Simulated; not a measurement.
Structure search: one Hf7S candidate

All numbers below come from DFT PBE, scalar-relativistic, plane waves, PAW. Cutoff 420 eV, Gaussian smearing, Γ-centred meshes. Cell and atoms relax first on a coarse mesh, the cell is then made exact in the group found at 0.06 to 0.08 Å, and last on a converged mesh; the steps can't lower the symmetry of their start. No spin polarisation.

This trial cell of Hf7S was written down by chemical analogy (P-6m2, No. 187). Its size is a guess.

```cif
data_structure
_symmetry_space_group_name_H-M 'P-6m2'
_symmetry_Int_Tables_number 187
_cell_length_a 3.1700
_cell_length_b 3.1700
_cell_length_c 17.9000
_cell_angle_alpha 90.000
_cell_angle_beta 90.000
_cell_angle_gamma 120.000
_cell_volume 155.78
loop_
_atom_site_label
_atom_site_type_symbol
_atom_site_symmetry_multiplicity
_atom_site_Wyckoff_symbol
_atom_site_fract_x
_atom_site_fract_y
_atom_site_fract_z
_atom_site_occupancy
Hf1 Hf 2 h 0.33333 0.66667 0.09800 1
Hf2 Hf 2 i 0.66667 0.33333 0.76800 1
Hf3 Hf 2 h 0.33333 0.66667 0.36600 1
Hf4 Hf 1 f 0.66667 0.33333 0.50000 1
S1 S 1 a 0.00000 0.00000 0.00000 1
```

Energies over the elements count from the elements' standard structures at the same level, with no fitted energy shifts.

Question: Where does the relaxation end?

Answer: The symmetry stays P-6m2 (No. 187). The volume per atom grows by 10.4 %, from 19.5 to 21.5 Å³. The shortest distance goes from 2.54 Å (Hf–S) to 2.62 Å (Hf–S). Conventional cell: a = 3.267 Å, c = 18.607 Å. Hf on a site of symmetry 3m is surrounded by 3 S at 2.62 Å, 9 Hf at 3.10–3.27 Å and 1 Hf at 3.62 Å; around Hf on a second site of symmetry 3m lie 12 Hf at 3.10–3.27 Å; around Hf on a third site of symmetry 3m lie 12 Hf at 3.13–3.27 Å; Hf on a site of symmetry -6m2 is surrounded by 12 Hf at 3.13–3.27 Å; around S lie 6 Hf at 2.62 Å and 6 S at 3.27 Å.

```cif
data_structure
_symmetry_space_group_name_H-M 'P-6m2'
_symmetry_Int_Tables_number 187
_cell_length_a 3.2666
_cell_length_b 3.2666
_cell_length_c 18.6065
_cell_angle_alpha 90.000
_cell_angle_beta 90.000
_cell_angle_gamma 120.000
_cell_volume 171.95
loop_
_atom_site_label
_atom_site_type_symbol
_atom_site_symmetry_multiplicity
_atom_site_Wyckoff_symbol
_atom_site_fract_x
_atom_site_fract_y
_atom_site_fract_z
_atom_site_occupancy
Hf1 Hf 2 h 0.33333 0.66667 0.09739 1
Hf2 Hf 2 i 0.66667 0.33333 0.77007 1
Hf3 Hf 2 h 0.33333 0.66667 0.36595 1
Hf4 Hf 1 f 0.66667 0.33333 0.50000 1
S1 S 1 a 0.00000 0.00000 0.00000 1
```

Question: How does it come out in energy, and is it a metal?

Answer: The formation energy is −0.36 eV/atom and the gap on the 12×12×2 mesh of the 8-atom cell is 0 eV (a metal).

Whether it is stable depends on the other phases of the system, which aren't compared here.

The last run used Gaussian smearing of 0.10 eV. Spin–orbit coupling, which can matter for Hf, is left out. The reference form of S is held partly by dispersion forces, which this level lacks. A later test with randomly moved atoms came back to the same energy, though modes that don't fit the test's cell weren't probed.

Run times: of two of the runs behind this (PBE cell relaxation; inputs of 8 atoms), the shorter took 45 s of wall time and the longer 3.4 min, on one thread of Intel Xeon 6975P-C (Granite Rapids). Launch command: `dft run input.yaml --threads 1 --pin off --max-ram 2560MiB --backend cpu --events-out ev --progress --plain --runs-dir out`. The hosts were shared, so the times are rough. The program was a development build.
